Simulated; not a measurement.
Method: DFT PBE, scalar-relativistic, plane waves, PAW. All cells share a 420 eV cutoff and Γ-centred k meshes spaced at most about 0.3 Å⁻¹ (about 0.25 or finer for metals, 2π included). Spin is collinear in cells that carry moments; the others ran without spin or lost their moments.

Each guess is relaxed in cell and atoms at zero pressure, on a coarse mesh first where it starts far from rest and then on a converged one. The steps can't lower the symmetry of the start, but it can rise. Energies are static (0 K, no zero-point motion).

Two unrelaxed guesses for YF5:

Guess 1.

```
CELL_PARAMETERS angstrom
4.15979 0.00000 0.00000
-2.07989 3.60248 0.00000
0.00000 0.00000 5.64671
ATOMIC_POSITIONS crystal
Y 0.00000 0.00000 0.50000
F 0.66667 0.33333 0.79599
F 0.00000 0.00000 0.00000
F 0.66667 0.33333 0.20401
F 0.33333 0.66667 0.20401
F 0.33333 0.66667 0.79599
```

Guess 2.

```
CELL_PARAMETERS angstrom
4.23414 0.00000 0.00000
0.00000 4.23414 0.00000
0.00000 0.00000 4.87846
ATOMIC_POSITIONS crystal
Y 0.50000 0.50000 0.84522
F 0.18117 0.00000 0.31587
F 0.81883 0.00000 0.31587
F 0.00000 0.18117 0.31587
F 0.00000 0.81883 0.31587
F 0.50000 0.50000 0.39586
```

Question: Where do they end, and which end is lower?

Answer: Guess 1 ends lower, by 125 meV/atom. Guess 1: P6/mmm at 14.1 Å³/atom → P6/mmm at 11.8 Å³/atom; Guess 2: P4mm at 14.6 Å³/atom → P4/mmm at 17.0 Å³/atom. Counting F atoms around Y (those within 1.25 times the shortest such distance or 1.15 times the sum of covalent radii, 1.27 where that leaves under three; a plus sign parts nearer from farther groups), the end of guess 1 has Y 2+12 and the end of guess 2 has Y 2+8. End of guess 1. Conventional cell: a = 4.286 Å, c = 4.452 Å. Y has 2 F at 2.23 Å and 12 F at 2.65 Å; F on a site of symmetry 6/mmm is surrounded by 2 Y at 2.23 Å and 12 F at 2.79 Å; F on a site of symmetry 3m is surrounded by 1 F at 1.89 Å, 4 F at 2.47–2.56 Å, 3 Y at 2.65 Å and 3 F at 2.79 Å. End of guess 2. Conventional cell: a = 4.865 Å, c = 4.312 Å. Y is surrounded by 2 F at 2.16 Å and 8 F at 2.60 Å; around F on a site of symmetry m2m lie 1 F at 1.84 Å, 2 F at 2.14 Å and 2 Y at 2.60 Å; F on a site of symmetry 4/mmm is surrounded by 2 Y at 2.16 Å.

Ends held by symmetry can be saddle points. The magnetic state reached may not be the lowest. Some structure types and database cells were kept out of the candidates from the start, so a known form may be missing.
